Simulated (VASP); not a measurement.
# GaN (P1) in VASP: notebook, part 2 of 2

VASP 6.6.1. Earlier steps stand in the parts before.

**3. Single point, PBEsol**

This run uses another cell than the first one, of 9.44 Å³/atom.

INCAR reads:

```
SYSTEM = GaN
ALGO     = Normal         ! electronic algorithm
EDIFF    = 1E-6           ! SCF threshold, eV
ENCUT    = 520            ! plane-wave cutoff, eV
GGA      = PS             ! functional
ISIF     = 2              ! what is computed and relaxed
ISMEAR   = -1             ! smearing method
LASPH    = .TRUE.         ! aspherical terms in the spheres
LCHARG   = .FALSE.        ! write CHGCAR
LREAL    = Auto         
LUSENCCL = .FALSE.      
LWAVE    = .FALSE.        ! write WAVECAR
NBANDS   = 126            ! bands
NELM     = 80             ! most SCF steps
PREC     = Accurate       ! precision mode
SIGMA    = 0.19           ! smearing width, eV
```

KPOINTS reads:

```
k-points
0
G
  4 4 2
  0 0 0
```

POSCAR reads:

```
GaN
1.0
    0.0000000000      4.2263700000      4.2263700000
    4.2263700000      0.0000000000      4.2263700000
    6.3395550000      6.3395550000      0.0000000000
Ga N
12 12
Direct
    0.0024632249      0.0154519126     -0.0130642450
   -0.0061414405      0.0010997617      0.3332778089
   -0.0129004323      0.0247342282      0.6573316266
   -0.0014589352      0.5388801738     -0.0046709903
   -0.0141330503      0.4916196405      0.3384473358
    0.0100462099      0.5008035264      0.6527450271
    0.5064103474     -0.0203258352      0.0325159258
    0.4898951109     -0.0289342864      0.3411289909
    0.4997502585     -0.0082005362      0.6859087901
    0.4931567752      0.4710735217      0.0065137064
    0.4944609677      0.4654817255      0.3364971201
    0.5145456976      0.5128369026      0.6494981903
    0.2304535571      0.2735619456      0.1623979917
    0.2920410423      0.2278407948      0.4938134459
    0.2834918618      0.2657198731      0.8073433388
    0.2773568097      0.7599023512      0.1726610937
    0.2242123856      0.7607387664      0.4904343444
    0.2396202888      0.8185210949      0.8443379701
    0.7461526085      0.2413006907      0.1340773919
    0.7794710354      0.2527989741      0.5013645280
    0.7094622572      0.2438582046      0.8407640599
    0.7539878193      0.6829277844      0.1885092092
    0.7434424814      0.7712613898      0.5013336110
    0.7590696035      0.7328099527      0.8422108492
```

Potentials or basis: VASP PAW PBE potentials, release 64 (Ga_d, N).

Run with:

```sh
$ cat potpaw_PBE.64/Ga_d/POTCAR potpaw_PBE.64/N/POTCAR > POTCAR
$ mpirun -np 1 vasp_std > vasp.out
```

OUTCAR:

```text
SYSTEM = GaN
   EDIFF = 1E-6
   ENCUT = 520
   GGA = PS
   ISIF = 2
   ISMEAR = -1
   LASPH = .TRUE.
   LREAL = Auto
   NELM = 80
   PREC = Accurate

 ion  position               nearest neighbor table
   1  0.002  0.015  0.987-  18 1.75  19 1.90  21 2.18  15 2.25  16 2.34   4 2.82   9 2.84   7 2.89
                            10 2.89
   2  0.994  0.001  0.333-  17 1.97  23 2.03  16 2.05  20 2.14  13 2.15  19 2.32  11 2.89   7 2.89
                             8 2.91
   3  0.987  0.025  0.657-  20 1.87  21 2.10  14 2.17  17 2.18  24 2.21  18 2.28   5 2.83  12 2.87
                             9 2.89   6 2.90
   4  0.999  0.539  0.995-  22 1.89  24 2.00  13 2.05  18 2.21  15 2.35   7 2.80   1 2.82  10 2.82
                             5 2.91
   5  0.986  0.492  0.338-  20 1.89  22 1.94  13 2.04  23 2.22  14 2.29  12 2.81   3 2.83   4 2.91
                             8 2.92
   6  0.010  0.501  0.653-  17 2.01  23 2.09  15 2.14  14 2.17  24 2.19  11 2.87   3 2.90
   7  0.506  0.980  0.033-  16 1.90  21 2.01  22 2.06  13 2.10  24 2.25   8 2.69  10 2.79   4 2.80
                             1 2.89   2 2.89  11 2.92
   8  0.490  0.971  0.341-  17 2.02  14 2.07  23 2.11  22 2.19  13 2.24  19 2.24   7 2.69  12 2.76
                             2 2.91   5 2.92
[... 278 lines left out ...]
      3      -8.3268      2.00000
      4      -8.2180      2.00000
      5      -8.0426      2.00000
      6      -7.9776      2.00000
[... 2449 lines left out ...]
    119      13.4715      0.00000
    120      13.9450      0.00000
 [bands above 120 left out]

------------------------ aborting loop because EDIFF is reached ----------------------------------------

  FORCE on cell =-STRESS in cart. coord.  units (eV):
  Direction    XX          YY          ZZ          XY          YZ          ZX
  --------------------------------------------------------------------------------------
  -------------------------------------------------------------------------------------
  Total       15.6315362     14.4008457     15.4027143      0.2845121      0.2331962     -1.8756854
  in kB      110.5830195    101.8766791    108.9642524      2.0127393      1.6497125    -13.2692626
  external PRESSURE =     107.1413170 kB  Pullay stress =       0.0000000 kB

 VOLUME and BASIS-vectors are now :
 -----------------------------------------------------------------------------
  energy-cutoff  :      520.00
  volume of cell :      226.48
      direct lattice vectors                 reciprocal lattice vectors
     0.000000000  4.226370000  4.226370000    -0.118304834  0.118304834  0.118304834
     4.226370000  0.000000000  4.226370000     0.118304834 -0.118304834  0.118304834
     6.339555000  6.339555000  0.000000000     0.078869889  0.078869889 -0.078869889

 POSITION                                       TOTAL-FORCE (eV/Angst)
 -----------------------------------------------------------------------------------
      6.32204      6.26714      0.07572         3.364147      0.474526      1.165428
      2.11748      6.31325      4.20506        -0.587426     -0.743054      0.404373
      4.27173      8.33904      4.27638        -0.249028      2.184057     -1.373455
      8.58745     10.53015      6.49771        -2.724492     -0.586976     -0.538134
      4.22337      6.31224      6.24441        -0.497672      0.351379      1.915342
      6.25469      4.18057      2.15904         1.432482      1.611148      0.019010
[... 16 lines left out ...]
      6.43787      6.32030      6.40170        -0.748150      0.329796     -1.274030
      8.43637      8.54735      6.30523        -0.498977     -0.227304      0.813859
 -----------------------------------------------------------------------------------
    total drift:                               -0.001359      0.001108      0.000857

  FREE ENERGIE OF THE ION-ELECTRON SYSTEM (eV)
  ---------------------------------------------------
  free  energy   TOTEN  =      -142.9142419559 eV

  energy  without entropy=     -142.8525261786  energy(sigma->0) =     -142.88338407
```

Run time: 4.3 min. Hardware: 1 × NVIDIA H100 80GB with 1 thread of Intel Xeon Platinum 8481C at 2.70GHz (Sapphire Rapids), shared host; peak memory 1.5 GiB.

What came out:

```yaml
Free_energy: -142.9142 eV
Pressure: 10.7 GPa
Largest_force: 5.361 eV/Å
Band_gap_on_the_k_mesh: 0.86 eV (least direct gap 0.99 eV)
```

Forces in eV/Å, atoms in the order of the input:
```
Ga   3.364  0.475  1.165
Ga  -0.587 -0.743  0.404
Ga  -0.249  2.184 -1.373
Ga  -2.724 -0.587 -0.538
Ga  -0.498  0.351  1.915
Ga   1.432  1.611  0.019
Ga  -1.356 -2.005  0.343
Ga   0.420  0.000  1.099
Ga  -0.130  0.459  1.487
Ga   0.915 -1.063  2.158
Ga   0.074 -0.481  1.670
Ga   0.192  0.273 -1.993
N   -0.476  0.449 -0.539
N    0.504 -1.087 -1.310
N    1.591 -1.290 -0.219
N   -0.090 -1.293 -2.059
N    0.612  1.923  1.238
N   -4.171 -0.164 -3.364
N    0.934  2.906 -1.049
N   -0.348 -1.611 -0.939
N   -0.404  0.455  1.445
N    2.242 -0.865  0.900
N   -0.748  0.330 -1.274
N   -0.499 -0.227  0.814
```

Stress tensor (GPa, compression positive):
```
11.06  0.20 -1.33
 0.20 10.19  0.16
-1.33  0.16 10.90
```

Caveat: the k points lie up to 0.43 Å⁻¹ apart; the atoms stand as in a frame of molecular dynamics; the structure was generated, so it needn't be the stable form of GaN; the PAW data sets were made with another functional, which shifts forces and pressure a little. A k mesh can miss the band edges.
